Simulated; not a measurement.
Runs of the program on TaTe. The structure is cubic, space group Pm-3m (No. 221). Conventional cell: a = 3.617 Å, b = 3.617 Å, c = 3.617 Å, α = 90.00°, β = 90.00°, γ = 90.00°. Around Ta (site symmetry m-3m) lie 8 Te at 3.13 Å. Around Te (site symmetry m-3m) lie 8 Ta at 3.13 Å. The cell was built by a generator and needn't be a form met in nature.

```csv
task,level,potentials or basis,k mesh,cutoff (eV),smearing,basis error allowed,mesh quality,gap on the mesh (eV),pressure (GPa)
single point,PBE,"all-electron LAPW, scalar-relativistic",4 × 4 × 4,179,fermi-dirac 0.04 eV,0.002 eV/atom,coarse,none,(a)
elastic constants,PBE,"all-electron LAPW, scalar-relativistic",5 × 5 × 5,194,fermi-dirac 0.05 eV,0.002 eV/atom,coarse,none,-16.3
phonons,PBEsol,all-electron PAW datasets made for the crystal,7 × 7 × 7,400,fermi-dirac 0.05 eV,-,not flagged,none,-
phonons,PBE,"all-electron LAPW, scalar-relativistic",7 × 7 × 7,194,fermi-dirac 0.05 eV,0.002 eV/atom,not flagged,none,-
```

Alike in all rows: no spin polarisation; cell as given.

Question: Estimate the missing entries.

Answer: (a) -16.5.

Caveats: some runs use coarse meshes; a metal's response needs a denser mesh (some runs); the k mesh is thin for a metal, which can move the energy by tens of meV per atom (some runs); so large a pressure means that the cell lies far from this level's equilibrium, or that cutoff or potentials fall short (some runs); the cell is more than 3 GPa from zero pressure, which shifts response properties (some runs); elastic constants of metals need much finer meshes, so these are rough (some runs).

A k mesh can miss the band edges, and the runs leave out spin-orbit coupling on Ta, Te.

A gap of «none» marks a metal or a gap under the smearing width.

The runs don't all hold the same shells in valence.

Wall times: PBE single point (2 atoms), 3.8 s; PBE elastic-constant run (2 atoms), 35 s; PBEsol phonon run, 40 s; PBE phonon run, 47 s. They ran on one thread of Arm Neoverse V1. Launch command: `dft run input.yaml --threads 1 --pin off --max-ram 3072MiB --backend cpu --events-out ev --progress --plain --runs-dir out`. This isn't a like-for-like benchmark. The hosts were shared, so the times are rough. The program was a development build.
